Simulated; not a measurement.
# Lattice dynamics at Γ of HfGe₃O₈ (tetragonal HfO2 sites, Pmm2)

Perturbation theory with PBEsol on the PBEsol cell, ground state and force constants on a 6×4×4 mesh. (Calculated; spin-unpolarised; the phase may be known or hypothetical.)

It is orthorhombic, Pmm2 (No. 25); conventional cell a = 3.612 Å, b = 6.144 Å, c = 5.637 Å, 10.42 Å³ an atom. Around Ge lie 6 O at 1.78–2.22 Å; around Ge lie 6 O at 1.75–2.19 Å; around O lie 2 Ge at 1.78 Å; around O lie 1 Ge at 1.75 Å and 1 Hf at 1.93 Å; around O lie 3 Ge at 1.93–2.19 Å and 1 Hf at 2.37 Å; around O lie 4 Ge at 1.92–2.22 Å; around Hf lie 6 O at 1.93–2.37 Å; around O lie 2 Ge at 1.87 Å (further sites aren't listed).

```xyz
12
Lattice="3.6119 0.0000 0.0000 0.0000 6.1436 0.0000 0.0000 0.0000 5.6371" Properties=species:S:1:pos:R:3 pbc="T T T"
Ge    1.8059    1.5192    3.0645
Ge    0.0000    0.0000   -0.3086
O     1.8059    0.0000    2.1305
O     0.0000    1.3699    0.7881
O     0.0000    1.5105    3.7369
O     1.8059    0.0000    4.6900
Ge    1.8059    4.6245    3.0645
Hf    0.0000    3.0718   -0.1209
O     1.8059    3.0718    2.0308
O     0.0000    4.7738    0.7881
O     0.0000    4.6332    3.7369
O     1.8059    3.0718    4.5850
```

Optical modes without the longitudinal term:

| ω (cm⁻¹) | degeneracy | IR intensity, summed over the level ((D/Å)²/amu) |
| --- | --- | --- |
| 63 | 1 | 5.45 |
| 91 | 1 | 0.97 |
| 118 | 1 | 0.00 |
| 145 | 1 | 0.08 |
| 149 | 1 | 0.00 |
| 149 | 1 | 24.03 |
| 169 | 1 | 0.81 |
| 201 | 1 | 18.85 |
| 209 | 1 | 1.42 |
| 211 | 1 | 0.02 |
| 251 | 1 | 0.00 |
| 263 | 1 | 0.33 |
| 280 | 1 | 1.81 |
| 294 | 1 | 0.04 |
| 316 | 1 | 0.58 |
| 337 | 1 | 1.87 |
| 360 | 1 | 0.73 |
| 408 | 1 | 38.54 |
| 456 | 1 | 8.36 |
| 485 | 1 | 56.88 |
| 485 | 1 | 2.62 |
| 492 | 1 | 2.82 |
| 568 | 1 | 0.01 |
| 579 | 1 | 0.06 |
| 592 | 1 | 2.49 |
| 592 | 1 | 0.00 |
| 602 | 1 | 30.79 |
| 646 | 1 | 1.31 |
| 660 | 1 | 0.30 |
| 729 | 1 | 1.57 |
| 737 | 1 | 26.66 |
| 752 | 1 | 1.31 |
| 834 | 1 | 0.07 |

All optical modes at Γ are real, from 63 to 834 cm⁻¹ without the longitudinal term; this says nothing of other wave vectors. With the long-range field the highest mode reaches 844 cm⁻¹. The program warns that the force constants, and all that is formed from them, aren't settled on this k mesh. Of the real levels 30 are infrared active, the strongest at 485 cm⁻¹.

ε∞: 4.86, 5.23 and 4.47 along x, y and z. With the ions relaxed, ε⁰ is 20.0, 49.9 and 9.9 along x, y and z. Born charges, averaged over directions: Ge +4.14 to +4.19, O -2.41 to -1.72, Hf +4.64 e. The program notes that the ground state's band table doesn't vouch for all the bands that the response reads.

For comparison, on the r2SCAN cell the mean ε∞ is 4.32 with r2SCAN (ground state on 6×4×4; least gap 2.49 eV).

Spin-orbit coupling is left out, which matters wherever the heavy atoms make up the band edges.

Time and hardware: 7 timed runs behind this needed 11 s to 4.5 min of wall time each (median 69 s), on one NVIDIA H100 GPU, with 2 threads of AMD EPYC 7R13 (Zen 3). Among them: r2SCAN single point (12 atoms), 11 s; PBE band structure (12 atoms), 16 s; r2SCAN relaxation (12 atoms), 48 s; PBEsol relaxation (12 atoms), 69 s; PBEsol phonon run, 75 s; PBE relaxation (12 atoms), 4.5 min. This isn't a like-for-like benchmark. The hosts were shared, and the program was a development build.
